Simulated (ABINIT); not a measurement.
The system is GaAs.

```
Ga As
1.0
     3.81014    0.00000    0.00000
     0.00000    3.81014    0.00000
     0.00000    0.00000    2.73891
Ga As
1 1
Direct
  0.50000 0.50000 0.50000
  0.00000 0.00000 0.50000
```

The cell was built by a generator and needn't be a form met in nature.

```yaml
Program: ABINIT 10.8.3 (patched build)
Task: single point
Functional: PBE
Potentials_or_basis: JTH PAW PBE v2.0
Cutoff: 463 eV
k_mesh: 7 × 7 × 10
Occupations: fermi-dirac, width 0.05 eV
Spin: no spin polarisation
```

On this cell: pressure 0.0 GPa; largest force under 0.003 eV/Å; band gap on the k mesh none (metal or under the smearing width).

The same run follows on a disturbed copy (atoms moved at random, drawn with an rms of 0.05 Å):

```
Ga As
1.0
     3.81014    0.00000    0.00000
     0.00000    3.81014    0.00000
     0.00000    0.00000    2.73891
Ga As
1 1
Direct
  0.48963 0.49638 0.49838
  0.00530 0.00310 0.50357
```

Problem. What does the disturbed cell give?

Solution. The energy (extrapolated to zero smearing) moves by +3.2 meV/atom; pressure 0.1 GPa; largest force 0.196 eV/Å; band gap on the k mesh none (metal or under the smearing width).

Forces in eV/Å, atoms in the order of the input:
```
Ga   0.179  0.079  0.006
As  -0.179 -0.079 -0.006
```

Stress tensor (GPa, compression positive):
```
 1.69  0.20 -0.01
 0.20  1.72  0.00
-0.01  0.00 -2.96
```

Cost: of two timed runs behind this (PBE single point; inputs of 2 atoms), the shorter took 30 s of wall time and the longer 1.8 min, on one thread of Arm Neoverse V1. Launch command: `abinit run.abi > log 2>&1`. The hosts were shared with other jobs.
